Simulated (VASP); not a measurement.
# CdS, band structure: which settings are enough?

CdS, F-43m (no. 216), 2 atoms in the cell. TB-mBJ; PAW potentials Cd, S (PBE set). VASP 6.6.1.

Wanted: band energies at the path's corners within 0.02 eV; smallest gap over path and mesh within 0.01 eV.

What the run is for: bands; Route: KPOINTS_OPT.

Caution: the series after EDIFF ran at its loose choice, so their scatter is partly unfinished convergence.

Band energies at the path's corners: the two highest filled and two next bands alone, counted from the valence top.

POSCAR:
```
CdS
1.0
    0.0000000000      2.9165000000      2.9165000000
    2.9165000000      0.0000000000      2.9165000000
    2.9165000000      2.9165000000      0.0000000000
Cd S
1 1
Direct
    0.0000000000      0.0000000000      0.0000000000
    0.7500000000      0.7500000000      0.7500000000
```

The series start from Plane-wave cutoff (eV): 320; k-point mesh: 5 × 5 × 5; Electronic threshold (eV): 1e-6; Precision mode (PREC): Accurate; Bands in all (NBANDS): 21; Aspherical gradient terms in the spheres (LASPH): yes. Each series keeps the choices made before it, and each single choice may use up half of a tolerance. Times cover all steps of a run.

## Plane-wave cutoff (eV)

| Plane-wave cutoff (eV) | Band energies at the path's corners, largest deviation (eV) | Smallest gap over path and mesh (eV) |
|---|---|---|
| 220 | 0.236 | 2.819 |
| 280 | 0.016 | 2.658 |
| 320 | 0.012 | 2.651 |
| 360 | 0.011 | 2.645 |
| 440 | 0.005 | 2.642 |
| 550 (reference) | 0.000 | 2.644 |

Chosen: 440, the loosest value from which every tighter one stays within half of the tolerance.

## k-point mesh

| k-point mesh | Band energies at the path's corners, largest deviation (eV) | Smallest gap over path and mesh (eV) | Time (s) |
|---|---|---|---|
| 2 × 2 × 2 | 0.343 | 2.981 | 31 |
| 3 × 3 × 3 | 0.060 | 2.699 | 31 |
| 4 × 4 × 4 | 0.013 | 2.652 | 42 |
| 5 × 5 × 5 | 0.003 | 2.642 | 36 |
| 7 × 7 × 7 | 0.000 | 2.639 | 60 |
| 8 × 8 × 8 (reference) | 0.000 | 2.639 | 64 |

Chosen: 5 × 5 × 5.

## Electronic threshold (eV)

| Electronic threshold (eV) | Band energies at the path's corners, largest deviation (eV) | Smallest gap over path and mesh (eV) | Time (s) |
|---|---|---|---|
| 0.001 | 0.001 | 2.641 | 22 |
| 0.0001 | 0.000 | 2.642 | 25 |
| 1e-5 | 0.000 | 2.642 | 30 |
| 1e-6 | 0.000 | 2.642 | 34 |
| 1e-7 (reference) | 0.000 | 2.642 | 30 |

Chosen: 0.001.

## Precision mode (PREC)

| Precision mode (PREC) | Band energies at the path's corners, largest deviation (eV) | Smallest gap over path and mesh (eV) | Time (s) |
|---|---|---|---|
| SingleN | 0.117 | 2.733 | 10 |
| Normal | 0.010 | 2.648 | 13 |
| Accurate (reference) | 0.000 | 2.641 | 22 |

Chosen: Accurate; the one before it in the list is off by more than half of the tolerance.

## Bands in all (NBANDS)

| Bands in all (NBANDS) | Band energies at the path's corners, largest deviation (eV) | Smallest gap over path and mesh (eV) | Time (s) |
|---|---|---|---|
| 11 | 0.001 | 2.642 | 14 |
| 12 | 0.002 | 2.642 | 14 |
| 13 | 0.002 | 2.642 | 14 |
| 15 | 0.007 | 2.635 | 14 |
| 21 | 0.001 | 2.641 | 22 |
| 31 (reference) | 0.000 | 2.641 | 24 |

Chosen: 21.

All of these runs have EDIFF = 0.001, as chosen above, so part of the differences may be unfinished self-consistency or another electronic state.

## Aspherical gradient terms in the spheres (LASPH)

| Aspherical gradient terms in the spheres (LASPH) | Band energies at the path's corners, largest deviation (eV) | Smallest gap over path and mesh (eV) | Time (s) |
|---|---|---|---|
| no | 0.010 | 2.635 | 15 |
| yes (reference) | 0.000 | 2.641 | 22 |

Chosen: yes; the one before it in the list is off by more than half of the tolerance.

## All choices together

| Input | Band energies at the path's corners, largest deviation (eV) | Smallest gap over path and mesh (eV) | Time (s) |
|---|---|---|---|
| the program's defaults (naive) | 0.024 | 2.662 | 10 |
| chosen settings | 0.005 | 2.641 | 22 |
| reference settings throughout | 0.000 | 2.641 | 132 |

The tolerance is met.

## The input

INCAR.step1:
```
SYSTEM = CdS
ISMEAR = 0
SIGMA = 0.03
LWAVE = .True.
LCHARG = .False.
NBANDS = 21
PREC = Accurate
LASPH = .True.
LREAL = .False.
ALGO = Normal
EDIFF = 0.001
NELM = 120
GGA_COMPAT = .False.
ENCUT = 440
EFERMI = MIDGAP
GGA = PE
```

INCAR.step2, as INCAR.step1 but for:
```
- LWAVE = .True.
- GGA = PE
+ METAGGA = MBJ
+ LWAVE = .False.
+ LMIXTAU = .True.
+ ISTART = 1
```

KPOINTS:
```
Automatic mesh
0
Gamma
  5 5 5
  0 0 0
```

KPOINTS_OPT:
```
path GXWKGLUWLK,UX
5
line-mode
reciprocal
 0.0000000000  0.0000000000  0.0000000000  G
 0.5000000000  0.0000000000  0.5000000000  X

 0.5000000000  0.0000000000  0.5000000000  X
 0.5000000000  0.2500000000  0.7500000000  W

 0.5000000000  0.2500000000  0.7500000000  W
 0.3750000000  0.3750000000  0.7500000000  K

 0.3750000000  0.3750000000  0.7500000000  K
 0.0000000000  0.0000000000  0.0000000000  G

 0.0000000000  0.0000000000  0.0000000000  G
 0.5000000000  0.5000000000  0.5000000000  L

 0.5000000000  0.5000000000  0.5000000000  L
 0.6250000000  0.2500000000  0.6250000000  U

 0.6250000000  0.2500000000  0.6250000000  U
 0.5000000000  0.2500000000  0.7500000000  W

 0.5000000000  0.2500000000  0.7500000000  W
 0.5000000000  0.5000000000  0.5000000000  L

 0.5000000000  0.5000000000  0.5000000000  L
 0.3750000000  0.3750000000  0.7500000000  K

 0.6250000000  0.2500000000  0.6250000000  U
 0.5000000000  0.0000000000  0.5000000000  X
```

Commands (each step's output is kept before the next begins):
```
cat potpaw_PBE.64/Cd/POTCAR potpaw_PBE.64/S/POTCAR > POTCAR
cp INCAR.step1 INCAR
mpirun -np 1 vasp_std > vasp.out
cp INCAR.step2 INCAR
mpirun -np 1 vasp_std > vasp.out
```

Limits: 5 points a segment give these numbers, but are too few to draw the bands.

The chosen input took VASP 6.6.1 22 s on 1 core (Intel Xeon 6975P-C (Granite Rapids)), a shared host.

## An input that fails: damping step far too long

The electronic loop stops at its limit of 77 steps.

Changes against the starting input:
```
- ALGO = Normal
- NELM = 120
+ ALGO = Damped
+ NELM = 77
+ TIME = 4.0
```
